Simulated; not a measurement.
Elements on the sites of an ideal fcc lattice, at a guessed lattice constant:

```xyz
16
Lattice="-4.0125 4.0125 -4.0125 4.0125 4.0125 4.0125 4.0125 -4.0125 -4.0125" Properties=species:S:1:pos:R:3 pbc="T T T"
Ag    2.0062   -2.0062   -4.0125
Ag    4.0125   -2.0062   -2.0062
Ag    4.0125    0.0000    0.0000
Ag   -2.0062    2.0062   -4.0125
Ag    0.0000    0.0000    0.0000
Ag    4.0125    2.0062    2.0062
Ag   -2.0062    4.0125   -2.0062
Ag    2.0062    4.0125    2.0062
Ir    0.0000    0.0000   -4.0125
Ir    2.0062    2.0062   -4.0125
Ir    2.0062    0.0000   -2.0062
Ir    4.0125    2.0062   -2.0062
Ir    0.0000    2.0062   -2.0062
Ir    2.0062    4.0125   -2.0062
Ir    2.0062    2.0062    0.0000
Ir    0.0000    4.0125    0.0000
```

Cell and atoms were relaxed without symmetry on coarser meshes and computed once more. These are results of DFT PBEsol, scalar-relativistic, plane waves, PAW, not measurements.

Settings: cutoff 420 eV, Γ-centred mesh 6×6×6 on the computed 16-atom cell, Gaussian smearing of 0.10 eV; no spin polarisation.

The relaxation ran on 2×2×2 (shifted) and then 4×4×4 k points with a smearing of 0.1 eV, from sites shaken by 0.02 Å.

**Question.** What does the relaxation give?

**Answer.** A volume of 15.30 Å³/atom and no gap on the mesh. It lies 0.36 eV/atom above the elements' standard states (static lattices, no corrections for gases). The atoms leave their sites by 0.09 Å (root mean square) and 0.14 Å at most, and the cell stretches by up to 1.8 % at fixed volume.

```xyz
16
Lattice="-3.9328 4.0104 -4.0104 3.9328 3.8794 3.8794 3.9328 -3.8794 -3.8794" Properties=species:S:1:pos:R:3 pbc="T T T"
Ag    5.9026    1.9655   -0.0431
Ag    0.0034    2.0688   -5.9507
Ag    0.0034    4.0085   -4.0110
Ag   -1.9630    2.0412   -3.9684
Ag   -3.9295    4.0085   -4.0110
Ag    0.0034    5.9482   -2.0713
Ag   -1.9631    3.9659   -2.0436
Ag    5.9026    0.0407   -1.9679
Ir    0.0034    0.0636   -3.9455
Ir    1.9698    1.9446   -3.8711
Ir    1.9698    0.1379   -2.0645
Ir    3.7970    2.0033   -2.0057
Ir    0.1426    2.0033   -2.0057
Ir    1.9698    3.8687   -1.9470
Ir    1.9698    2.0621   -0.1404
Ir    0.0034    3.9430   -0.0661
```

Spin-orbit coupling is left out, which matters for the bands of heavy elements.

Cost: 2 runs of about 3.5 core-minutes in all (earlier runs that led there not counted), on Intel Xeon Platinum 8488C (Sapphire Rapids) (shared hosts).